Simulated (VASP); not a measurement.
# CdF2 (Fm-3m) in VASP: band structure with LDA

Aim: the band structure of CdF2 with LDA.

Program: VASP 6.6.1. These are calculated values, not measurements. Logs are shortened: lines on timing, memory, paths and dates and some standing lists are left out, and cuts for length are marked.

### Step 1. The structure

The structure is cubic, space group Fm-3m (No. 225). Conventional cell: a = 5.311 Å, b = 5.311 Å, c = 5.311 Å, α = 90.00°, β = 90.00°, γ = 90.00°. Cd (site symmetry m-3m) has 8 F at 2.30 Å as nearest neighbours. F (site symmetry -43m) has 4 Cd at 2.30 Å as nearest neighbours.

The cell was built by a generator and needn't be a form met in nature.

### Step 2. Band structure, LDA

The input, INCAR:

```
PREC = Accurate
ENCUT = 520
EDIFF = 1E-6
ISMEAR = 0
SIGMA = 0.02
LREAL = F
LASPH = T
NELM = 80
ALGO = Normal
ISIF = 2
LWAVE = F
LCHARG = F
GGA = CA
```

The input, KPOINTS:

```
Automatic mesh
0
Gamma
  12 12 12
```

The input, POSCAR:

```
CdF2                                    
1.0
   -0.0000000000      2.6555433078      2.6555433078
    2.6555433078     -0.0000000000      2.6555433078
    2.6555433078      2.6555433078      0.0000000000
  Cd              F             
     1     2
Direct
     0.0000000000000000    0.0000000000000000    0.0000000000000000
     0.2500000000000000    0.2500000000000000    0.2500000000000000
     0.7500000000000000    0.7500000000000000    0.7500000000000000
```

The input, KPOINTS_OPT:

```
path GXWKGLUWLK,UX
10
line-mode
reciprocal
 0.0000000000  0.0000000000  0.0000000000  G
 0.5000000000  0.0000000000  0.5000000000  X

 0.5000000000  0.0000000000  0.5000000000  X
 0.5000000000  0.2500000000  0.7500000000  W

 0.5000000000  0.2500000000  0.7500000000  W
 0.3750000000  0.3750000000  0.7500000000  K

 0.3750000000  0.3750000000  0.7500000000  K
 0.0000000000  0.0000000000  0.0000000000  G

 0.0000000000  0.0000000000  0.0000000000  G
 0.5000000000  0.5000000000  0.5000000000  L

 0.5000000000  0.5000000000  0.5000000000  L
 0.6250000000  0.2500000000  0.6250000000  U

 0.6250000000  0.2500000000  0.6250000000  U
 0.5000000000  0.2500000000  0.7500000000  W

 0.5000000000  0.2500000000  0.7500000000  W
 0.5000000000  0.5000000000  0.5000000000  L

 0.5000000000  0.5000000000  0.5000000000  L
 0.3750000000  0.3750000000  0.7500000000  K

 0.6250000000  0.2500000000  0.6250000000  U
 0.5000000000  0.0000000000  0.5000000000  X
```

Potentials or basis: VASP PAW LDA potentials, release 64 (Cd, F).

On the command line:

```
$ cat potpaw_LDA.64/Cd/POTCAR potpaw_LDA.64/F/POTCAR > POTCAR
$ mpirun -np 1 vasp_std > vasp.out
```

OUTCAR:

```text
PREC = Accurate
   ENCUT = 520
   EDIFF = 1E-6
   ISMEAR = 0
   LREAL = F
   LASPH = T
   NELM = 80
   ISIF = 2
   GGA = CA

 ion  position               nearest neighbor table
   1  0.000  0.000  0.000-   3 2.30   3 2.30   3 2.30   2 2.30   3 2.30   2 2.30   2 2.30   2 2.30

   2  0.250  0.250  0.250-   1 2.30   1 2.30   1 2.30   1 2.30
   3  0.750  0.750  0.750-   1 2.30   1 2.30   1 2.30   1 2.30

  LATTYP: Found a face centered cubic cell.
 ALAT       =     5.3110866156

  Lattice vectors:

 A1 = (   0.0000000000,   2.6555433078,   2.6555433078)
 A2 = (   2.6555433078,   0.0000000000,   2.6555433078)
 A3 = (   2.6555433078,   2.6555433078,   0.0000000000)

Analysis of symmetry for initial positions (statically):
=====================================================================
 Subroutine PRICEL returns:
 Original cell was already a primitive cell.

 Routine SETGRP: Setting up the symmetry group for a
 face centered cubic supercell.

 Subroutine GETGRP returns: Found 48 space group operations
 (whereof 48 operations were pure point group operations)
 out of a pool of 48 trial point group operations.

The static configuration has the point symmetry O_h .

Analysis of symmetry for dynamics (positions and initial velocities):
=====================================================================
 Subroutine PRICEL returns:
 Original cell was already a primitive cell.

 Routine SETGRP: Setting up the symmetry group for a
 face centered cubic supercell.

 Subroutine GETGRP returns: Found 48 space group operations
 (whereof 48 operations were pure point group operations)
 out of a pool of 48 trial point group operations.

The dynamic configuration has the point symmetry O_h .

 Subroutine INISYM returns: Found 48 space group operations
 (whereof 48 operations are pure point group operations),
 and found     1 'primitive' translations

----------------------------------------------------------------------------------------

                                     Primitive cell

  volume of cell :      37.4533

  direct lattice vectors                    reciprocal lattice vectors
     0.000000000  2.655543308  2.655543308    -0.188285387  0.188285387  0.188285387
     2.655543308  0.000000000  2.655543308     0.188285387 -0.188285387  0.188285387
     2.655543308  2.655543308  0.000000000     0.188285387  0.188285387 -0.188285387

[... 84 lines left out ...]
   NELM   =     80;   NELMIN=  2; NELMDL= -5     # of ELM steps
   EDIFF  = 0.1E-05   stopping-criterion for ELM
   LREAL  =      F    real-space projection
   EDIFFG = 0.1E-04   stopping-criterion for IOM
   NSW    =      0    number of steps for IOM
   IBRION =     -1    ionic relax: 0-MD 1-quasi-New 2-CG
   NFREE  =      0    steps in history (QN), initial steepest desc. (CG)
   ISIF   =      2    stress and relaxation
   ISYM   =      2    0-nonsym 1-usesym 2-fastsym
   POTIM  = 0.5000    time-step for ionic-motion
   TEBEG  =    0.0;   TEEND  =   0.0 temperature during run
   PSTRESS=    0.0 pullay stress
   NELECT =      26.0000    total number of electrons
   NUPDOWN=      -1.0000    fix difference up-down
   EMIN   =  10.00;   EMAX   =-10.00  energy-range for DOS
   EFERMI =   0.00;   METHOD = LEGACY
   ISMEAR =     0;   SIGMA  =   0.02  broadening in eV -4-tet -1-fermi 0-gaus
   EFERMI_NEDOS =   21; number of points for ismear=-14 and -15
   IALGO  =     38    algorithm
   IMIX   =      4    mixing-type and parameters
     AMIX     =   0.40;   BMIX     =  1.00
     AMIX_MAG =   1.60;   BMIX_MAG =  1.00
  volume/ion in A,a.u.               =      12.48        84.25
  Fermi-wavevector in a.u.,A,eV,Ry     =   1.449559  2.739269 28.588851  2.101221
  Thomas-Fermi vector in A             =   2.567272
   LORBIT       =      0    0 simple, 1 ext, 2 COOP (PROOUT), +10 PAW based schemes
   GGA     = CA    functional components
   LHFCALC =     F    Hartree Fock is set to
   AEXX    =    0.0000 exact exchange contribution
   IVDW    =     0    specifies the selected vdW correction
   LEPSILON=     F    determine dielectric tensor
   LRPA    =     F    only Hartree local field effects (RPA)
 non-spin polarized calculation
 Gauss-broadening in eV      SIGMA  =   0.02
  energy-cutoff  :      520.00
  volume of cell :       37.45
 maximum number of plane-waves:      1036
   NGX = 13   NGY = 13   NGZ = 13

 number of electron      26.0000018 magnetization

 Free energy of the ion-electron system (eV)
  ---------------------------------------------------
  ext. energy  EPLUGINS =         0.00000000
  ---------------------------------------------------
  free energy    TOTEN  =       -12.73627573 eV

  energy without entropy =      -12.73627573  energy(sigma->0) =      -12.73627573

 E-fermi :  -1.2140     XC(G=0): -11.3621

 val. band max:       -1.3137134736   @ k =  -0.2500   0.5000   0.2500
 cond. band min:       1.6342658771   @ k =   0.0000   0.0000   0.0000
 fundamental gap:      2.9479793507
 Fermi energy:        -1.2139789868

 k-point     1 :       0.0000    0.0000    0.0000
  band No.  band energies     occupation
      1     -22.0214      2.00000
      2     -20.7040      2.00000
      3      -7.1208      2.00000
      4      -7.1208      2.00000
      5      -7.1208      2.00000
      6      -5.6385      2.00000
[... 457 lines left out ...]
      4      -6.5532      2.00000
      5      -5.6741      2.00000
      6      -5.6471      2.00000
[... 9 lines left out ...]
     16      11.9623      0.00000
     17      13.2625      0.00000

 [... further k-points ...]

------------------------ aborting loop because EDIFF is reached ----------------------------------------

  FORCE on cell =-STRESS in cart. coord.  units (eV):
  Direction    XX          YY          ZZ          XY          YZ          ZX
  --------------------------------------------------------------------------------------
  -------------------------------------------------------------------------------------
  Total        0.0658175      0.0658175      0.0658175      0.0000000      0.0000000      0.0000000
  in kB        2.8155423      2.8155423      2.8155423      0.0000000      0.0000000      0.0000000
  external PRESSURE =       2.8155423 kB  Pullay stress =       0.0000000 kB

 VOLUME and BASIS-vectors are now :
 -----------------------------------------------------------------------------
  energy-cutoff  :      520.00
  volume of cell :       37.45
      direct lattice vectors                 reciprocal lattice vectors
     0.000000000  2.655543308  2.655543308    -0.188285387  0.188285387  0.188285387
     2.655543308  0.000000000  2.655543308     0.188285387 -0.188285387  0.188285387
     2.655543308  2.655543308  0.000000000     0.188285387  0.188285387 -0.188285387

 POSITION                                       TOTAL-FORCE (eV/Angst)
 -----------------------------------------------------------------------------------
      0.00000      0.00000      0.00000         0.000000     -0.000000      0.000000
      1.32777      1.32777      1.32777        -0.000000      0.000000      0.000000
      3.98331      3.98331      3.98331        -0.000000      0.000000     -0.000000
 -----------------------------------------------------------------------------------
    total drift:                                0.000000      0.000000      0.000000

  FREE ENERGIE OF THE ION-ELECTRON SYSTEM (eV)
  ---------------------------------------------------
  free  energy   TOTEN  =       -12.7362757250 eV

  energy  without entropy=      -12.7362757250  energy(sigma->0) =      -12.73627573
```

stdout:

```text
POSCAR found type information on POSCAR CdF
 POSCAR found :  2 types and       3 ions
 scaLAPACK will be used
 LDA part: xc-table for (Slater(with rela. corr.)+CA(PZ))
 , standard interpolation
 POSCAR, INCAR and KPOINTS ok, starting setup
 FFT: planning ... GRIDC
 FFT: planning ... GRID_SOFT
 FFT: planning ... GRID
 WAVECAR not read
 entering main loop
 Start KPOINTS_OPT (optional k-point list driver)
k-point batch [1-72\100]
k-point batch [73-100\100]
```

It took 25 s on 1 thread of Intel Xeon 6975P-C (Granite Rapids), shared host; peak memory 0.19 GiB.

What came out:

- Free energy: -12.7363 eV
- Pressure: 0.3 GPa
- Band gap on the k mesh: 2.95 eV, indirect (least direct gap 3.37 eV)
- Band gap along the path: 2.95 eV, indirect (least direct gap 3.37 eV)

Levels at the corners of the path, in eV from the valence-band top:
```tsv
point	band 11	band 12	band 13	band 14	band 15	band 16
Γ	-0.42	-0.42	-0.42	2.95	12.50	12.50
X	-0.61	-0.10	-0.10	8.10	9.57	11.53
X	-0.61	-0.10	-0.10	8.10	9.57	11.53
W	-1.66	-0.71	0.00	8.19	11.18	11.68
W	-1.66	-0.71	0.00	8.19	11.18	11.68
K	-1.08	-0.40	-0.20	8.07	10.70	10.87
K	-1.08	-0.40	-0.20	8.07	10.70	10.87
Γ	-0.42	-0.42	-0.42	2.95	12.50	12.50
Γ	-0.42	-0.42	-0.42	2.95	12.50	12.50
L	-2.07	-0.35	-0.35	7.27	8.92	14.51
L	-2.07	-0.35	-0.35	7.27	8.92	14.51
U	-1.08	-0.40	-0.20	8.07	10.70	10.87
U	-1.08	-0.40	-0.20	8.07	10.70	10.87
W	-1.66	-0.71	0.00	8.19	11.18	11.68
W	-1.66	-0.71	0.00	8.19	11.18	11.68
L	-2.07	-0.35	-0.35	7.27	8.92	14.51
L	-2.07	-0.35	-0.35	7.27	8.92	14.51
K	-1.08	-0.40	-0.20	8.07	10.70	10.87
U	-1.08	-0.40	-0.20	8.07	10.70	10.87
X	-0.61	-0.10	-0.10	8.10	9.57	11.53
```
